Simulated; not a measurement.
Relaxed sheet of SiO$_{2}$ (a trial structure of the 1T type):

```
CELL_PARAMETERS angstrom
2.68853 0.00000 0.00000
-1.34426 2.32833 0.00000
0.00000 0.00000 32.00000
ATOMIC_POSITIONS crystal
Si 0.00000 0.00000 0.50000
O 0.33333 0.66667 0.52868
O 0.66667 0.33333 0.47132
```

Level of theory: DFT PBE+D3(BJ), scalar-relativistic, plane waves, PAW. Settings: cutoff 420 eV, Γ-centred mesh 9×9×1 on the computed 3-atom cell, Gaussian smearing of 0.02 eV; no spin polarisation. The sheet is isolated along c (Coulomb cut-off).

Atoms relax at each strain; stress is positive in compression. Unstrained: gap 6.75 eV, thickness 1.835 Å.

Q: Which strain in the plane gives ΔE (meV/cell) = 45.5, σxx (N/m) = 6.08, σyy (N/m) = 6.08?

A: Biaxial strain of -2 %. Stress that grows in proportion gives ΔE = ½σεA, with A = 6.26 Å² unstrained and both stresses added, so ε is about -1.9 %; positive stress means squeezing. The gap is then 7.35 eV.

An odd mesh misses points on the zone edge, so a gap read on it can be too wide.

Timing: 6 of the runs behind this (inputs of 3 atoms) took 11 to 19 s of wall time each (median 12 s), on one thread of AMD EPYC 7R43 (Zen 3), where recorded. Some hosts were shared, so the times are rough. The program was a development build.
